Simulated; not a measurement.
CaB₂H₁₂O₁₀ — electric field gradients

The cell is a structure deposited in the COD, its atoms then relaxed with PBE in this cell.

```cif
data_CaB2H12O10
_symmetry_space_group_name_H-M 'P2/c'
_symmetry_Int_Tables_number 13
_cell_length_a 8.0120
_cell_length_b 6.6490
_cell_length_c 8.0060
_cell_angle_alpha 90.000
_cell_angle_beta 104.210
_cell_angle_gamma 90.000
loop_
_atom_site_label
_atom_site_type_symbol
_atom_site_symmetry_multiplicity
_atom_site_Wyckoff_symbol
_atom_site_fract_x
_atom_site_fract_y
_atom_site_fract_z
Ca Ca 2 e 0.0000 0.0296 0.2500
B B 4 g 0.1838 0.7253 0.0674
H7 H 4 g 0.6641 0.1678 0.6966
H11 H 4 g 0.6470 0.7685 0.5852
H15 H 4 g 0.9191 0.6602 0.9874
H19 H 4 g 0.6352 0.6724 0.9256
H23 H 4 g 0.6232 0.9070 0.9036
H27 H 4 g 0.7850 0.5204 0.7580
O31 O 4 g 0.2246 0.5167 0.1260
O35 O 4 g 0.9956 0.7754 0.0331
O39 O 4 g 0.2274 0.7481 0.8994
O43 O 4 g 0.2689 0.8820 0.1908
O47 O 4 g 0.4206 0.2068 0.0395
```

One atom of each set is listed.

Computed with an electronic-structure code: DFT, r2SCAN, plane waves and PAW, scalar-relativistic, 500 eV cutoff, Γ-centred 3×4×3 k-points, Fermi–Dirac smearing 0.02 eV.

Conventions: |V_zz| ≥ |V_yy| ≥ |V_xx|, η = (V_xx − V_yy)/V_zz, C_Q = eQV_zz/h.

43Ca: I = 7/2, Q = -40.80 mb; 10B: I = 3, Q = 84.59 mb; ²H: I = 1, Q = 2.858 mb; ¹⁷O: I = 5/2, Q = -25.58 mb. Quadrupole moments are those of Pyykkö's year-2017 table.

Problem. What field gradients does the calculation give at each kind of site?

Solution. 

```tsv
site	atoms	first shell	V_xx, V_yy, V_zz (10²¹ V/m²)	η	C_Q (MHz)
Ca	2	8 O at 2.42–2.62 Å	0.15, 0.39, -0.54	0.45	0.534
B	4	4 O at 1.47–1.50 Å	0.018, 0.17, -0.19	0.80	-0.384
H7	4	1 O at 0.99 Å; also 1 O at 1.86 Å	-1.50, -1.80, 3.30	0.09	0.228
H11	4	1 O at 0.99 Å; also 1 O at 1.77 Å	-1.39, -1.63, 3.02	0.08	0.209
H15	4	1 O at 0.99 Å; also 1 O at 1.74 Å	-1.38, -1.63, 3.01	0.08	0.208
H19	4	1 O at 0.99 Å; also 1 O at 1.80 Å	-1.35, -1.75, 3.10	0.13	0.214
H23	4	1 O at 0.99 Å; also 1 O at 1.90 Å	-1.40, -1.77, 3.17	0.12	0.219
H27	4	1 O at 0.98 Å; also 1 O at 1.96 Å	-1.67, -1.89, 3.56	0.06	0.246
O31	4	1 H at 0.98 Å, 1 B at 1.47 Å, angle 118°; also 2 H at 1.74–1.80 Å	-1.30, -10.52, 11.82	0.78	-7.31
O35	4	1 H at 0.99 Å, 1 B at 1.50 Å, angle 113°; also 2 Ca at 2.42–2.62 Å	-1.28, -9.29, 10.57	0.76	-6.54
O39	4	1 H at 0.99 Å, 1 B at 1.48 Å, angle 111°; also 1 H at 1.96 Å, 1 Ca at 2.42 Å	-0.98, -9.69, 10.66	0.82	-6.60
O43	4	1 H at 0.99 Å, 1 B at 1.48 Å, angle 116°; also 1 H at 1.90 Å, 1 Ca at 2.52 Å	-1.55, -9.99, 11.54	0.73	-7.14
O47	4	2 H at 0.99 Å, angle 105°; also 2 H at 1.77–1.86 Å	1.08, 11.90, -12.97	0.83	8.02
```

At H7, H11, H15, H19, H23 and H27 V_zz points along its bond to O (within 2°) in each case.

The largest force is 0.5 eV/Å, so the atoms aren't at the calculated equilibrium and relaxing them would move these values. The lattice is static: at room temperature water may turn and average the couplings of its hydrogen. The entry's hydrogen positions were far off; the other atoms hardly move on relaxation.

The run took 3.6 min of wall time (3.6 min of CPU time) and 1.8 GiB at its peak, on 1 thread of Arm Neoverse V1 (aarch64; 8 cores open to the job, memory cap 3.0 GiB, no GPU), a shared host with a load of 0.4 a core.
